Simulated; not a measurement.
Method: DFT PBE, scalar-relativistic, plane waves, PAW. All cells share a 420 eV cutoff and Γ-centred k meshes spaced at most about 0.3 Å⁻¹ (about 0.25 or finer for metals, 2π included). No spin polarisation.

Temperature and zero-point effects are left out.

Problem. Order these relaxed structures of Al4In by energy, lowest first, with the energy over the lowest of them.
A. Space group P-3m1 (No. 164), trigonal, a = 3.003 Å, c = 12.084 Å. Around Al on its first site lie 9 Al at 2.84–3.00 Å and 3 In at 3.17 Å; Al on its second site is surrounded by 12 Al at 2.84–3.00 Å; around In lie 6 In at 3.00 Å and 6 Al at 3.17 Å.
B. Space group Im-3m (No. 229), cubic, a = 6.270 Å. Around Al lie 2 In at 2.71 Å and 6 Al at 3.13 Å; In is surrounded by 8 Al at 2.71 Å.

Solution. A (0 meV/atom), B (512 meV/atom). Counting all near atoms (those within 1.25 times the shortest distance at each site; a plus sign parts nearer from farther groups): A has Al 12, In 12; B has Al 2+6, In 8. Both come from invented guesses. Even the lowest of the cells shown lies +0.12 eV/atom against the elements.

Cells relaxed within their symmetry can be saddle points. Some candidate types were left out of the draw beforehand, so a known form may be missing.
